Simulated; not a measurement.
Theory: DFT PBE, scalar-relativistic, plane waves, PAW. All cells share a 420 eV cutoff and Γ-centred k meshes spaced about 0.3 Å⁻¹ or finer (0.25 for metals, 2π included). No spin polarisation.

Structures of B6N, relaxed with PBE:

#1.

```cif
data_structure
_symmetry_space_group_name_H-M 'P6/mmm'
_symmetry_Int_Tables_number 191
_cell_length_a 3.0055
_cell_length_b 3.0055
_cell_length_c 6.4540
_cell_angle_alpha 90.000
_cell_angle_beta 90.000
_cell_angle_gamma 120.000
_cell_volume 50.49
loop_
_atom_site_label
_atom_site_type_symbol
_atom_site_symmetry_multiplicity
_atom_site_Wyckoff_symbol
_atom_site_fract_x
_atom_site_fract_y
_atom_site_fract_z
_atom_site_occupancy
B1 B 2 e 0.00000 0.00000 0.79195 1
B2 B 4 h 0.33333 0.66667 0.64271 1
N1 N 1 a 0.00000 0.00000 0.00000 1
```

#2.

```cif
data_structure
_symmetry_space_group_name_H-M 'R-3m:H'
_symmetry_Int_Tables_number 166
_cell_length_a 5.4419
_cell_length_b 5.4419
_cell_length_c 12.2290
_cell_angle_alpha 90.000
_cell_angle_beta 90.000
_cell_angle_gamma 120.000
_cell_volume 313.63
loop_
_atom_site_label
_atom_site_type_symbol
_atom_site_symmetry_multiplicity
_atom_site_Wyckoff_symbol
_atom_site_fract_x
_atom_site_fract_y
_atom_site_fract_z
_atom_site_occupancy
B1 B 18 h 0.64507 0.82254 0.02590 1
B2 B 18 h 0.22193 0.77807 0.77910 1
N1 N 6 c 0.33333 0.66667 0.03958 1
```

With PBE the energies per atom relative to #1 are: #2 −568 meV.

Problem. Does r2SCAN, as single points on these cells at 500 eV, keep the order?

Solution. The order stays #2 < #1.

```tsv
cell	group	coarse PBE screen (meV/atom, to 10)	PBE, fine mesh (meV/atom)	r2SCAN at the PBE cell (meV/atom)	r2SCAN pressure (GPa)	gap PBE (eV)	gap r2SCAN (eV)
#1	P6/mmm	0	0	0	-2.4	0.00	0.00
#2	R-3m	-580	-568	-596	-2.1	0.00	0.00
```

Energies count from #1, gaps are read on the mesh, and pressure is positive in compression.

Trial moments fell under 0.15 μB along the way in P6/mmm and R-3m; another start might hold them. With atoms moved at random, #2 came back. #1 had no clear such test and can be a saddle point.

Wall time of the runs, where recorded: r2SCAN single point (2 runs, 7 to 14 atoms), 23 to 39 s each on one thread; PBE single point (4 runs, 7 to 14 atoms), 13 to 67 s each on one thread; PBE cell relaxation (2 runs, 7 to 14 atoms), 68 to 77 s each on one thread; PBE phonon run, 16 min on 3 threads. They ran on Intel Xeon at 2.5 GHz (Skylake/Cascade Lake). Launch command of the longest: `dft run input.yaml --threads 3 --pin off --max-ram 7680MiB --backend cpu --events-out ev --progress --plain --runs-dir out`. This isn't a like-for-like benchmark. The hosts were shared, and the program was a development build.
